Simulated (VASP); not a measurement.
# HgS in VASP: relaxing the cell with several functionals

Cell and atoms of HgS built on the zincblende prototype are relaxed with PBEsol and LDA. The results are then set beside those of the unnamed code from the same starts.

The runs shown are made with VASP 6.6.1. PAW datasets, plane waves, zero pressure. (Simulation; spin polarisation is off.)

**1. The structure to begin with**

The cell comes from an earlier relaxation with PBE in another program.

Space group F-43m (No. 216), cubic; a = 5.992 Å in the conventional setting, 26.89 Å³ an atom. Near Hg stand 4 S at 2.59 Å; near S stand 4 Hg at 2.59 Å.

Structure file:

```cif
data_structure
_symmetry_space_group_name_H-M 'P 1'
_symmetry_Int_Tables_number 1
_cell_length_a 4.2367
_cell_length_b 4.2367
_cell_length_c 4.2367
_cell_angle_alpha 60.000
_cell_angle_beta 60.000
_cell_angle_gamma 60.000
_cell_volume 53.77
loop_
_atom_site_label
_atom_site_type_symbol
_atom_site_fract_x
_atom_site_fract_y
_atom_site_fract_z
_atom_site_occupancy
Hg1 Hg 0.00000 0.00000 0.00000 1
S1 S 0.25000 0.25000 0.25000 1
```

**2. Relaxing with PBEsol**

Contents of INCAR:

```
ENCUT = 600.000000
SIGMA = 0.020000
EDIFF = 1.00e-07
EDIFFG = -5.00e-03
GGA = PS
PREC = Accurate
IBRION = 2
ISIF = 3
ISMEAR = -1
NBANDS = 16
NELM = 120
NSW = 40
LASPH = .TRUE.
LCHARG = .FALSE.
LWAVE = .FALSE.
LREAL = .FALSE.
```

Contents of KPOINTS:

```
KPOINTS created by Atomic Simulation Environment
0
Gamma
6 6 6
0 0 0
```

Contents of POSCAR:

```
Hg S
 1.0000000000000000
     0.0000000000000000    2.9958055170111848    2.9958055170111848
     2.9958055170111848    0.0000000000000000    2.9958055170111848
     2.9958055170111848    2.9958055170111848    0.0000000000000000
 Hg  S
   1   1
Cartesian
  0.0000000000000000  0.0000000000000000 -0.0000000000000000
  1.4979027585055924  1.4979027585055924  1.4979027585055924
```

The run uses the recommended PBE PAW datasets (18 valence electrons a neutral cell).

Launch:

```
mpirun -np 1 vasp_std
```

The first run moved the cell so far that it was started again from its end, on a fresh basis. The second run's POSCAR:

```
Hg S
 1.0000000000000000
     0.0000000000000000    2.9453348657117857    2.9453348657117857
     2.9453348657117857    0.0000000000000000    2.9453348657117857
     2.9453348657117857    2.9453348657117857    0.0000000000000000
 Hg  S
   1   1
Cartesian
  0.0000000000000000  0.0000000000000000  0.0000000000000000
  1.4726674328558929  1.4726674328558929  1.4726674328558929
```

The files below are the second run's.

Standard output, without the iteration lines:

```text
POSCAR found type information on POSCAR HgS
 POSCAR found :  2 types and       2 ions
 -----------------------------------------------------------------------------
|                                                                             |
|                                                                             |
|     You enforced a specific xc type in the INCAR file but a different       |
|     I HOPE YOU KNOW WHAT YOU ARE DOING!                                     |
|                                                                             |
 -----------------------------------------------------------------------------

 LDA part: xc-table for (Slater+PW92), standard interpolation
 POSCAR, INCAR and KPOINTS ok, starting setup
 FFT: planning ... GRIDC
 FFT: planning ... GRID_SOFT
 FFT: planning ... GRID
 WAVECAR not read
 WARNING: random wavefunctions but no delay for mixing, default for NELMDL
 entering main loop
 curvature:   0.00 expect dE= 0.000E+00 dE for cont linesearch  0.000E+00
 search vector abs. value=  0.152E-05
 reached required accuracy - stopping structural energy minimisation
```

OSZICAR:

```text
N       E                     dE             d eps       ncg     rms          rms(c)
DAV:   1     0.118200138630E+03    0.11820E+03   -0.93734E+03   528   0.114E+03
DAV:   2    -0.100599311093E+01   -0.11921E+03   -0.11078E+03   592   0.254E+02
DAV:   3    -0.565622940448E+01   -0.46502E+01   -0.46379E+01   680   0.511E+01
DAV:   4    -0.568554451550E+01   -0.29315E-01   -0.29312E-01   632   0.407E+00
DAV:   5    -0.568592043250E+01   -0.37592E-03   -0.37592E-03   640   0.451E-01    0.100E+01
DAV:   6    -0.528822877294E+01    0.39769E+00   -0.67687E-01   784   0.121E+01    0.773E+00
DAV:   7    -0.527643579355E+01    0.11793E-01   -0.13814E-01   568   0.271E+00    0.337E+00
DAV:   8    -0.527299356787E+01    0.34422E-02   -0.15928E-02   632   0.156E+00    0.217E-01
DAV:   9    -0.527268133986E+01    0.31223E-03   -0.13730E-03   616   0.564E-01    0.621E-02
DAV:  10    -0.527270878258E+01   -0.27443E-04   -0.15748E-04   584   0.100E-01    0.654E-02
DAV:  11    -0.527271525896E+01   -0.64764E-05   -0.15861E-05   672   0.464E-02    0.202E-02
DAV:  12    -0.527271749344E+01   -0.22345E-05   -0.58472E-06   632   0.234E-02    0.986E-03
DAV:  13    -0.527271748254E+01    0.10901E-07   -0.19652E-07   608   0.485E-03
   1 F= -.52727175E+01 E0= -.52725406E+01  d E =-.527272E+01
```

From OUTCAR:

```text
k-points           NKPTS =     16   k-points in BZ     NKDIM =     16   number of bands    NBANDS=     16

   NELECT =      18.0000    total number of electrons

   dimension x,y,z NGX =    36 NGY =   36 NGZ =   36
   dimension x,y,z NGXF=    72 NGYF=   72 NGZF=   72

  energy-cutoff  :      600.00
  volume of cell :       51.10
      direct lattice vectors                 reciprocal lattice vectors
     0.000000000  2.945334866  2.945334866    -0.169759984  0.169759984  0.169759984
     2.945334866  0.000000000  2.945334866     0.169759984 -0.169759984  0.169759984
     2.945334866  2.945334866  0.000000000     0.169759984  0.169759984 -0.169759984

 k-points in reciprocal lattice and weights: KPOINTS created by Atomic Simulation Env
   0.00000000  0.00000000  0.00000000       0.005
   0.16666667  0.00000000  0.00000000       0.037
   0.33333333  0.00000000  0.00000000       0.037
   0.50000000  0.00000000  0.00000000       0.019
   0.16666667  0.16666667  0.00000000       0.028
   0.33333333  0.16666667  0.00000000       0.111
   0.50000000  0.16666667  0.00000000       0.111
  -0.33333333  0.16666667  0.00000000       0.111
[... 8 more k-points ...]

 E-fermi :   1.8406

 k-point     1 :       0.0000    0.0000    0.0000
  band No.  band energies     occupation
      1     -11.3220      2.00000
      2      -5.1775      2.00000
      3      -5.1775      2.00000
      4      -5.1775      2.00000
      5      -4.2972      2.00000
      6      -4.2972      2.00000
      7       1.2496      2.00000
      8       1.8268      1.33335
      9       1.8268      1.33335
     10       1.8268      1.33335
     11       7.7876      0.00000
     12       7.7876      0.00000
     13       7.7876      0.00000
     14      11.4850      0.00000
     15      13.3540      0.00000
     16      13.3540      0.00000

 k-point     2 :       0.1667    0.0000    0.0000
  band No.  band energies     occupation
      1     -11.1940      2.00000
      2      -5.1249      2.00000
      3      -5.1171      2.00000
      4      -5.1171      2.00000
      5      -4.2997      2.00000
      6      -4.2997      2.00000
      7      -0.1743      2.00000
      8       1.5752      2.00000
      9       1.5752      2.00000
     10       2.7993      0.00000
     11       7.2566      0.00000
     12       8.1212      0.00000
     13       8.1212      0.00000
     14      12.5059      0.00000
     15      12.5059      0.00000
     16      12.6109      0.00000

 k-point     3 :       0.3333    0.0000    0.0000
  band No.  band energies     occupation
      1     -10.9274      2.00000
      2      -5.0153      2.00000
      3      -5.0153      2.00000
      4      -4.7709      2.00000
      5      -4.2693      2.00000
      6      -4.2693      2.00000
      7      -2.0988      2.00000
      8       1.1022      2.00000
      9       1.1022      2.00000
     10       3.2882      0.00000
     11       7.7785      0.00000
     12       8.4901      0.00000
     13       8.4901      0.00000
     14      11.9576      0.00000
     15      12.7437      0.00000
     16      12.7437      0.00000

 k-point     4 :       0.5000    0.0000    0.0000
  band No.  band energies     occupation
      1     -10.7892      2.00000
      2      -4.9787      2.00000
      3      -4.9787      2.00000
      4      -4.2299      2.00000
      5      -4.2299      2.00000
      6      -3.9088      2.00000
      7      -3.6301      2.00000
      8       0.8724      2.00000
      9       0.8724      2.00000
     10       3.3258      0.00000
     11       8.5127      0.00000
     12       8.5127      0.00000
     13       8.5975      0.00000
     14      11.8125      0.00000
     15      13.8918      0.00000
     16      13.8918      0.00000

[... the tables of k-points 5 to 16 left out ...]

  Total       -0.0045877     -0.0045877     -0.0045877      0.0000000      0.0000000     -0.0000000
  in kB       -0.1438384     -0.1438384     -0.1438384      0.0000000      0.0000000     -0.0000000
  external PRESSURE =      -0.1438384 kB  Pullay stress =       0.0000000 kB

 POSITION                                       TOTAL-FORCE (eV/Angst)
 -----------------------------------------------------------------------------------
      0.00000      0.00000      0.00000        -0.000000     -0.000000     -0.000000
      1.47267      1.47267      1.47267         0.000000      0.000000      0.000000
 -----------------------------------------------------------------------------------
    total drift:                                0.000000      0.000000      0.000000

  FREE ENERGIE OF THE ION-ELECTRON SYSTEM (eV)
  ---------------------------------------------------
  free  energy   TOTEN  =        -5.2727174825 eV

  energy  without entropy=       -5.2723637940  energy(sigma->0) =       -5.27254064
```

CONTCAR

```
Hg S
   1.00000000000000
     0.0000000000000000    2.9453348657117857    2.9453348657117857
     2.9453348657117857    0.0000000000000000    2.9453348657117857
     2.9453348657117857    2.9453348657117857    0.0000000000000000
  Hg              S
     1     1
Direct
     0.0000000000000000    0.0000000000000000    0.0000000000000000
     0.2500000000000000    0.2500000000000000    0.2500000000000000

  0.00000000E+00  0.00000000E+00  0.00000000E+00
  0.00000000E+00  0.00000000E+00  0.00000000E+00
```

Hardware: 1 MPI rank of Intel Xeon 6975P-C, shared host.

|  | before | after | change |
| --- | --- | --- | --- |
| a (Å) | 5.992 | 5.891 | -1.68 % |
| volume (Å³/atom) | 26.887 | 25.551 | -4.97 % |
| shortest distance (Å) | 2.594 | 2.551 | -1.68 % |
| space group | F-43m | F-43m | same |

**3. LDA: cell and atoms**

Changes to INCAR since step 2:

```diff
@@ -4,3 +4,3 @@
 EDIFFG = -5.00e-03
-GGA = PS
+GGA = CA
 PREC = Accurate
```

KPOINTS is that of step 2.

POSCAR is that of step 2.

Potentials: the recommended LDA PAW datasets, 18 valence electrons in the neutral cell.

Launch:

```
mpirun -np 1 vasp_std
```

The first run moved the cell so far that it was started again from its end, on a fresh basis. The second run's POSCAR:

```
Hg S
 1.0000000000000000
     0.0000000000000000    2.9157674203225374    2.9157674203225374
     2.9157674203225374    0.0000000000000000    2.9157674203225374
     2.9157674203225374    2.9157674203225374    0.0000000000000000
 Hg  S
   1   1
Cartesian
  0.0000000000000000  0.0000000000000000  0.0000000000000000
  1.4578837101612687  1.4578837101612687  1.4578837101612687
```

The files below are the second run's.

Standard output, without the iteration lines:

```text
POSCAR found type information on POSCAR HgS
 POSCAR found :  2 types and       2 ions
 LDA part: xc-table for (Slater(with rela. corr.)+CA(PZ))
 , standard interpolation
 POSCAR, INCAR and KPOINTS ok, starting setup
 FFT: planning ... GRIDC
 FFT: planning ... GRID_SOFT
 FFT: planning ... GRID
 WAVECAR not read
 WARNING: random wavefunctions but no delay for mixing, default for NELMDL
 entering main loop
 curvature:   0.00 expect dE= 0.000E+00 dE for cont linesearch  0.000E+00
 search vector abs. value=  0.360E-06
 reached required accuracy - stopping structural energy minimisation
```

OSZICAR:

```text
N       E                     dE             d eps       ncg     rms          rms(c)
DAV:   1     0.117839364546E+03    0.11784E+03   -0.94088E+03   528   0.113E+03
DAV:   2    -0.179805878531E+01   -0.11964E+03   -0.11105E+03   568   0.259E+02
DAV:   3    -0.637367952038E+01   -0.45756E+01   -0.45568E+01   688   0.511E+01
DAV:   4    -0.640297719551E+01   -0.29298E-01   -0.29293E-01   584   0.411E+00
DAV:   5    -0.640335210301E+01   -0.37491E-03   -0.37490E-03   680   0.453E-01    0.108E+01
DAV:   6    -0.599415917930E+01    0.40919E+00   -0.67541E-01   792   0.122E+01    0.820E+00
DAV:   7    -0.597718357444E+01    0.16976E-01   -0.13881E-01   648   0.276E+00    0.344E+00
DAV:   8    -0.597237128565E+01    0.48123E-02   -0.17168E-02   552   0.162E+00    0.219E-01
DAV:   9    -0.597201750273E+01    0.35378E-03   -0.14840E-03   616   0.597E-01    0.620E-02
DAV:  10    -0.597201794527E+01   -0.44254E-06   -0.13321E-04   616   0.988E-02    0.627E-02
DAV:  11    -0.597201571947E+01    0.22258E-05   -0.11889E-05   680   0.361E-02    0.294E-02
DAV:  12    -0.597201572961E+01   -0.10141E-07   -0.46914E-06   624   0.247E-02    0.914E-03
DAV:  13    -0.597201569440E+01    0.35212E-07   -0.59551E-07   608   0.980E-03
   1 F= -.59720157E+01 E0= -.59718389E+01  d E =-.597202E+01
```

Parts of OUTCAR:

```text
k-points           NKPTS =     16   k-points in BZ     NKDIM =     16   number of bands    NBANDS=     16

   NELECT =      18.0000    total number of electrons

   dimension x,y,z NGX =    36 NGY =   36 NGZ =   36
   dimension x,y,z NGXF=    72 NGYF=   72 NGZF=   72

  energy-cutoff  :      600.00
  volume of cell :       49.58
      direct lattice vectors                 reciprocal lattice vectors
     0.000000000  2.915767420  2.915767420    -0.171481441  0.171481441  0.171481441
     2.915767420  0.000000000  2.915767420     0.171481441 -0.171481441  0.171481441
     2.915767420  2.915767420  0.000000000     0.171481441  0.171481441 -0.171481441

 k-points in reciprocal lattice and weights: KPOINTS created by Atomic Simulation Env
   0.00000000  0.00000000  0.00000000       0.005
   0.16666667  0.00000000  0.00000000       0.037
   0.33333333  0.00000000  0.00000000       0.037
   0.50000000  0.00000000  0.00000000       0.019
   0.16666667  0.16666667  0.00000000       0.028
   0.33333333  0.16666667  0.00000000       0.111
   0.50000000  0.16666667  0.00000000       0.111
  -0.33333333  0.16666667  0.00000000       0.111
[... 8 more k-points ...]

 E-fermi :   2.0824

 k-point     1 :       0.0000    0.0000    0.0000
  band No.  band energies     occupation
      1     -11.2760      2.00000
      2      -5.1697      2.00000
      3      -5.1697      2.00000
      4      -5.1697      2.00000
      5      -4.2356      2.00000
      6      -4.2356      2.00000
      7       1.4582      2.00000
      8       2.0685      1.33334
      9       2.0685      1.33334
     10       2.0685      1.33334
     11       7.9285      0.00000
     12       7.9285      0.00000
     13       7.9285      0.00000
     14      11.7229      0.00000
     15      13.6255      0.00000
     16      13.6255      0.00000

 k-point     2 :       0.1667    0.0000    0.0000
  band No.  band energies     occupation
      1     -11.1381      2.00000
      2      -5.1206      2.00000
      3      -5.1058      2.00000
      4      -5.1058      2.00000
      5      -4.2388      2.00000
      6      -4.2388      2.00000
      7       0.0184      2.00000
      8       1.8009      2.00000
      9       1.8009      2.00000
     10       3.0183      0.00000
     11       7.3930      0.00000
     12       8.2765      0.00000
     13       8.2765      0.00000
     14      12.7261      0.00000
     15      12.7261      0.00000
     16      12.8185      0.00000

 k-point     3 :       0.3333    0.0000    0.0000
  band No.  band energies     occupation
      1     -10.8506      2.00000
      2      -4.9986      2.00000
      3      -4.9986      2.00000
      4      -4.7606      2.00000
      5      -4.2062      2.00000
      6      -4.2062      2.00000
      7      -1.9843      2.00000
      8       1.2986      2.00000
      9       1.2986      2.00000
     10       3.4895      0.00000
     11       7.9496      0.00000
     12       8.6590      0.00000
     13       8.6590      0.00000
     14      12.1089      0.00000
     15      12.9701      0.00000
     16      12.9701      0.00000

 k-point     4 :       0.5000    0.0000    0.0000
  band No.  band energies     occupation
      1     -10.7013      2.00000
      2      -4.9604      2.00000
      3      -4.9604      2.00000
      4      -4.1634      2.00000
      5      -4.1634      2.00000
      6      -3.8193      2.00000
      7      -3.6303      2.00000
      8       1.0545      2.00000
      9       1.0545      2.00000
     10       3.5205      0.00000
     11       8.6818      0.00000
     12       8.6818      0.00000
     13       8.7937      0.00000
     14      11.9620      0.00000
     15      14.1483      0.00000
     16      14.1483      0.00000

[... the tables of k-points 5 to 16 left out ...]

  Total       -0.0022306     -0.0022306     -0.0022306     -0.0000000      0.0000000      0.0000000
  in kB       -0.0720849     -0.0720849     -0.0720849     -0.0000000      0.0000000      0.0000000
  external PRESSURE =      -0.0720849 kB  Pullay stress =       0.0000000 kB

 POSITION                                       TOTAL-FORCE (eV/Angst)
 -----------------------------------------------------------------------------------
      0.00000      0.00000      0.00000         0.000000      0.000000      0.000000
      1.45788      1.45788      1.45788        -0.000000     -0.000000     -0.000000
 -----------------------------------------------------------------------------------
    total drift:                                0.000000      0.000000      0.000000

  FREE ENERGIE OF THE ION-ELECTRON SYSTEM (eV)
  ---------------------------------------------------
  free  energy   TOTEN  =        -5.9720156944 eV

  energy  without entropy=       -5.9716620426  energy(sigma->0) =       -5.97183887
```

CONTCAR

```
Hg S
   1.00000000000000
     0.0000000000000000    2.9157674203225374    2.9157674203225374
     2.9157674203225374    0.0000000000000000    2.9157674203225374
     2.9157674203225374    2.9157674203225374    0.0000000000000000
  Hg              S
     1     1
Direct
     0.0000000000000000    0.0000000000000000    0.0000000000000000
     0.2500000000000000    0.2500000000000000    0.2500000000000000

  0.00000000E+00  0.00000000E+00  0.00000000E+00
  0.00000000E+00  0.00000000E+00  0.00000000E+00
```

Hardware: 1 MPI rank of Intel Xeon 6975P-C, shared host.

|  | before | after | change |
| --- | --- | --- | --- |
| a (Å) | 5.992 | 5.832 | -2.67 % |
| volume (Å³/atom) | 26.887 | 24.789 | -7.80 % |
| shortest distance (Å) | 2.594 | 2.525 | -2.67 % |
| space group | F-43m | F-43m | same |

**4. What came out**

```
 level  a (Å)  volume (Å³/atom)  space group  unnamed: volume (Å³/atom)
PBEsol  5.891            25.551        F-43m                    25.393
   LDA  5.832            24.789        F-43m                    24.556
```

The PBEsol run changed the volume by -5.0 % from its own start of 26.89 Å³/atom. LDA gives the smallest cell and PBEsol the largest, 3.1 % apart in volume. The two programs differ by at most 0.94 % in volume. Each program uses its own PAW datasets and cutoff. VASP's cell holds 18 valence electrons and the unnamed code's 26. LDA means the Perdew–Zunger form in VASP and the Perdew–Wang form in the unnamed code.

Wall times with 2 atoms in the input: LDA relaxation, 6.5 s; PBEsol relaxation, 7.5 s. They ran on one MPI rank of Intel Xeon 6975P-C. The times give a sense of scale, and aren't a controlled comparison. The machines were shared, so the times are rough.
